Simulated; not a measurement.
Relaxed free-standing sheet of Nb₂C (a trial structure of the M2X type):

```xyz
3
Lattice="3.0994 0.0000 0.0000 -1.5497 2.6842 0.0000 0.0000 0.0000 30.0000" Properties=species:S:1:pos:R:3 pbc="T T F"
Nb    0.0000    1.7894   16.1885
Nb    1.5497    0.8947   13.8115
C     0.0000    0.0000   15.0000
```

All numbers below come from an electronic-structure code, DFT PBE+D3(BJ), scalar-relativistic, plane waves, PAW. Cutoff 420 eV; k points 15×15×1 on the computed 3-atom cell (Γ-centred); Gaussian smearing, width 0.10 eV; no spin polarisation. No periodic images along c.

```json
{"Band gap on the sampled k points": "none (metal)", "Work function": "4.53 eV", "Bader charges (e)": "Nb1 0.90, Nb2 0.90, C3 -1.81"}
```

Path Γ–M–K–Γ, 16 steps a segment, one row in 2; levels in eV from the Fermi level, bands counted among those of the PAW valence electrons:

| k (1/Å) | point | band 15 | band 16 | band 17 | band 18 | band 19 |
| --- | --- | --- | --- | --- | --- | --- |
| 0.000 | Γ | -0.54 | -0.30 | -0.30 | 1.32 | 1.32 |
| 0.146 |  | -0.44 | -0.30 | -0.22 | 1.17 | 1.27 |
| 0.293 |  | -0.49 | -0.17 | 0.01 | 1.06 | 1.24 |
| 0.439 |  | -0.69 | 0.19 | 0.34 | 1.14 | 1.39 |
| 0.585 |  | -0.69 | 0.60 | 0.76 | 1.39 | 1.80 |
| 0.732 |  | -0.51 | 1.04 | 1.26 | 1.71 | 2.39 |
| 0.878 |  | -0.21 | 1.47 | 1.80 | 2.00 | 2.88 |
| 1.024 |  | 0.10 | 1.86 | 2.17 | 2.27 | 2.97 |
| 1.170 | M | 0.23 | 2.05 | 2.19 | 2.44 | 2.95 |
| 1.255 |  | 0.21 | 2.02 | 2.06 | 2.25 | 3.03 |
| 1.339 |  | 0.14 | 1.56 | 2.10 | 2.19 | 3.10 |
| 1.424 |  | 0.02 | 1.15 | 2.15 | 2.15 | 3.19 |
| 1.508 |  | -0.16 | 0.84 | 2.11 | 2.19 | 3.29 |
| 1.593 |  | -0.37 | 0.64 | 2.07 | 2.19 | 3.37 |
| 1.677 |  | -0.56 | 0.52 | 2.04 | 2.15 | 3.42 |
| 1.762 |  | -0.73 | 0.45 | 2.03 | 2.10 | 3.42 |
| 1.846 | K | -0.87 | 0.43 | 2.04 | 2.04 | 3.41 |
| 2.015 |  | -0.58 | 0.48 | 1.97 | 2.21 | 3.44 |
| 2.184 |  | -0.52 | 0.51 | 1.72 | 2.32 | 3.30 |
| 2.353 |  | -0.41 | 0.26 | 1.28 | 2.27 | 2.88 |
| 2.522 |  | -0.28 | -0.16 | 0.80 | 2.08 | 2.10 |
| 2.691 |  | -0.67 | 0.07 | 0.37 | 1.32 | 1.60 |
| 2.860 |  | -0.59 | -0.12 | 0.10 | 1.08 | 1.22 |
| 3.029 |  | -0.42 | -0.32 | -0.19 | 1.16 | 1.24 |
| 3.198 | Γ | -0.54 | -0.30 | -0.30 | 1.32 | 1.32 |

The PBE+D3(BJ) single point behind this (3 atoms in its input) needed 77 s of wall time on one thread (processor not recorded). The command was `dft run input.yaml --threads 1 --pin off --max-ram 3072MiB --backend cpu --events-out ev --progress --plain --runs-dir out`. The program was a development build.
